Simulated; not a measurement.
A single-point calculation of Pb2HfO4 placed in the structure of MnGa2Se4 (space group No. 82) with a PAW code, at the level r2SCAN+rVV10. The geometry is the r2SCAN+rVV10 minimum.

The input:
```yaml
crystal:
  lattice:
    - [-2.628894478, 2.628894478, 5.6885747435]
    - [2.628894478, -2.628894478, 5.6885747435]
    - [2.628894478, 2.628894478, -5.6885747435]
  atoms:
    - { symbol: Hf, position: [0.75, 0.25, 0.5] }
    - { symbol: Pb, position: [0.25, 0.75, 0.5] }
    - { symbol: Pb, position: [0.0, 0.0, 0.0] }
    - { symbol: O, position: [0.4092737377, 0.3364547035, 0.4427446509] }
    - { symbol: O, position: [0.0334709132, 0.5907262623, -0.0728190342] }
    - { symbol: O, position: [0.6635452965, 0.1062899473, 1.0728190342] }
    - { symbol: O, position: [0.8937100527, 0.9665290868, 0.5572553491] }
kpoints:
  mp_grid: { grid: [8, 8, 8] }
  band_path:
    path:
      - [0.0, 0.0, 0.0]
      - [0.0, 0.0, 0.5]
      - [0.25, 0.25, 0.25]
      - [0.0, 0.5, 0.0]
      - [0.5, 0.5, -0.5]
      - [0.3033923922, 0.6966076078, -0.3033923922]
      - [-0.3033923922, 0.3033923922, 0.3033923922]
      - [-0.1067847844, 0.1067847844, 0.5]
      - [0.5, 0.5, -0.1067847844]
    npoints: 1
hamiltonian:
  xc: r2scan
  dispersion: rvv10
scf:
  occupations: { method: fermi_dirac, width: 0.03 }
  n_extra_bands: 5
output:
  forces: true
  stress: true
  eigenvalues: true
```

Run as `dft run input.yaml --threads 4 --pin off --max-ram 4608MiB --backend cpu --events-out ev --progress --plain --runs-dir out`.

Q: It ran on 4 threads of Arm Neoverse V1, on a shared host, load about 1.1 per core. About how long did it take, and how much host memory at the peak?

A: About 56 s, with a peak of 1.6 GiB.

Q: What does the program print?

A: Abridged output:
```
scf.n_extra_bands = 5 over 39 filled bands (N_el = 78.0): the run solves 44 bands
Pseudopotential: Hf, paw, valence charge 26, recommended cutoff 500 eV (meta_gga)
Pseudopotential: Pb, paw, valence charge 14, recommended cutoff 500 eV (meta_gga)
Pseudopotential: O, paw, valence charge 6, recommended cutoff 500 eV (meta_gga)
Functional definition: r2SCAN+rVV10
Crystal: 7 atoms, lattice volume = 157.257 Å³
Basis set: ecut = 500 eV, 4061 PW (Γ)
Symmetry: 4 space group operations
Space group: I-4 (ITA 82)
k-points: 78 of 512 (time reversal used)
rVV10 density: all electrons in the spheres
preconditioner: auto → Resta (q_TF=auto, 2.427 Å⁻¹)  ε∞=4.0  [insulator: Δε(μ)=2.300 eV  σ=0.030 eV  ℏωp=24.8 eV]
SCF 1 converged in 9 iterations: F = -41841.565796 eV  dr2 = 1.47e-8
SCF converged after 9 iterations
Free energy (F): -41841.565796 eV
Fermi energy:    6.982834 eV
--- Forces (eV/Å), atoms counted from 1 ---
  atom   1  Hf      0.00000      0.00000      0.00000
  atom   2  Pb      0.00000      0.00000      0.00000
  atom   3  Pb      0.00000      0.00000      0.00000
  atom   4  O       0.00491      0.00310      0.00123
  atom   5  O     -0.00310      0.00491    -0.00123
  atom   6  O       0.00310    -0.00491    -0.00123
  atom   7  O     -0.00491    -0.00310      0.00123
--- Stress (GPa, compression-positive) ---
       -0.000577       0.000001       0.000000
       -0.000001      -0.000577       0.000000
        0.000000       0.000000      -0.016229
  P = ⅓ Tr σ = -0.0058 GPa (-0.058 kbar)
```
The trailing digits, and the zero of the energies, depend on the potentials and thresholds.

The file bands.tsv (bands near the Fermi energy, numbered from 0, rounded):
```tsv
# k_distance	band_34	band_35	band_36	band_37	band_38	band_39	band_40	band_41	band_42
# fermi_ev = 6.982834
# [0, 0, 0] at k_distance = 0.000000
# [0, 0, 0.5] at k_distance = 0.845010
# [0.25, 0.25, 0.25] at k_distance = 1.121142
# [0, 0.5, 0] at k_distance = 1.718654
# [0.5, 0.5, -0.5] at k_distance = 2.376886
# [0.3033923922, 0.6966076078, -0.3033923922] at k_distance = 2.846787
# [-0.3033923922, 0.3033923922, 0.3033923922] at k_distance = 3.455173
# [-0.1067847844, 0.1067847844, 0.5] at k_distance = 3.925075
# [0.5, 0.5, -0.1067847844] at k_distance = 4.533460
# levels_relative_to = fermi_ev
0.000	-3.594	-2.981	-2.863	-2.863	-1.292	1.908	2.711	2.711	4.419
0.845	-3.266	-3.079	-2.644	-1.587	-1.561	1.690	1.981	3.498	3.622
1.121	-3.217	-3.123	-2.642	-1.594	-1.561	1.565	2.251	3.398	3.571
1.719	-3.212	-3.079	-2.955	-2.099	-1.214	1.133	2.075	3.007	3.683
2.377	-3.375	-2.799	-2.799	-2.541	-2.224	1.926	1.980	1.980	3.627
2.847	-3.207	-3.138	-2.887	-2.081	-1.401	1.111	2.070	2.841	3.751
3.455	-3.207	-3.138	-2.887	-2.081	-1.401	1.111	2.070	2.841	3.751
3.925	-3.273	-3.079	-2.684	-1.632	-1.568	1.601	1.963	3.231	3.641
4.533	-3.273	-3.079	-2.684	-1.632	-1.568	1.601	1.963	3.231	3.641
```
In order the rows are Γ, X, P, N, M, S, S₀, R, G.

The r2SCAN+rVV10 gap is indirect, 2.22 eV (k = (1/8, -1/8, -1/4) to S), below the direct gap of 2.31 eV at Γ–S₀ (0.82 of the way from Γ). The mean stress is close to zero (-0.01 GPa).

The calculation is spin-unpolarised, and the structure need not be a phase that has been made.

Spin-orbit coupling is left out; in compounds of Pb, Bi, Tl or Hg it can lower a gap by up to about 1 eV, split its edges or invert the bands.
